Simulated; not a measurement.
# RaCl2 (MoSi2 type): other levels of theory at one geometry

An exercise on one series of results from a longer session: the logs are not shown, and one member is left open.

Computed with an electronic-structure code (DFT at several levels, plane waves, PAW, unless a step's input says otherwise).

2 further runs of the same task are left out: 2 that didn't finish.

### The starting structure

It takes space group I4/mmm (No. 139, tetragonal). Conventional cell: a = 4.293 Å, b = 4.293 Å, c = 9.878 Å, α = 90.00°, β = 90.00°, γ = 90.00°. Ra (site symmetry 4/mmm) is surrounded by 10 Cl at 3.37 to 3.42 Å. Around Cl (site symmetry 4mm) lie 5 Cl at 3.13 to 3.53 Å and 5 Ra at 3.37 to 3.42 Å.

Structure file:

```cif
data_structure
_symmetry_space_group_name_H-M 'P 1'
_symmetry_Int_Tables_number 1
_cell_length_a 5.7972
_cell_length_b 5.7972
_cell_length_c 5.7972
_cell_angle_alpha 136.538
_cell_angle_beta 136.538
_cell_angle_gamma 63.150
_cell_volume 91.02
loop_
_atom_site_label
_atom_site_type_symbol
_atom_site_fract_x
_atom_site_fract_y
_atom_site_fract_z
_atom_site_occupancy
Ra1 Ra 0.00000 0.00000 0.00000 1
Cl1 Cl 0.34154 0.34154 0.00000 1
Cl2 Cl 0.65846 0.65846 0.00000 1
```

An earlier run at PBE left this cell at 30.339 Å³/atom and 0.00 GPa (8×8×8 mesh), mesh gap 3.32 eV.

Levels to run: PBE+SOC; r²SCAN; PBEsol; LDA. Hardware: 2 threads of Arm Neoverse V1, shared host.

The first run:

Contents of input.yaml:

```yaml
crystal:
  lattice:
    - [-2.1464180606, 2.1464180606, 4.9389924633]
    - [2.1464180606, -2.1464180606, 4.9389924633]
    - [2.1464180606, 2.1464180606, -4.9389924633]
  atoms:
    - { symbol: Ra, position: [0.0, 0.0, 0.0] }
    - { symbol: Cl, position: [0.3415389999, 0.3415389999, 0.0] }
    - { symbol: Cl, position: [0.6584610001, 0.6584610001, 0.0] }
basis:
  ecutwfc: 600
  ecutrho_ratio: 5
kpoints:
  mp_grid: { grid: [8, 8, 8] }
hamiltonian:
  xc: pbe
scf:
  occupations: { method: gaussian, width: 0.05 }
output:
  forces: true
  stress: true
  eigenvalues: true
  populations: true
  dos: { projected: true, de: 0.02 }
  write_density: true
  write_potential: true
  elf: true
  volumetric_format: npy
magnetization:
  noncollinear: true
  spin_orbit: true
```

On the command line:

```sh
$ dft run input.yaml --threads 2 --pin off --max-ram 3072MiB --backend cpu --events-out ev --progress --plain --runs-dir out
```

Steps of the session up to this table: PBE+SOC; r²SCAN; PBEsol; LDA.

One of the session's tables, all rows but one given; the rest of the session is left out.

| level | gap on the mesh (eV) | pressure (GPa) |
| --- | --- | --- |
| PBE | 3.32 | 0.0 |
| LDA | ? | ? |
| PBEsol | 3.17 | -2.3 |
| PBE+SOC | 3.30 | -0.1 |
| r²SCAN | 3.75 | -0.6 |

**Question.** Estimate the row for LDA.

The run gave: gap on the mesh (eV): 3.06; pressure (GPa): -3.8. In the column «gap on the mesh (eV)» it is the lowest.

The pressure runs from -3.8 GPa (LDA) to 0.0 GPa (PBE); a negative pressure means that level wants a smaller cell, a positive one a larger cell. The gap is widest with r²SCAN (3.75 eV) and narrowest with LDA (3.06 eV). Total energies of different levels have different zeros and can't be compared.
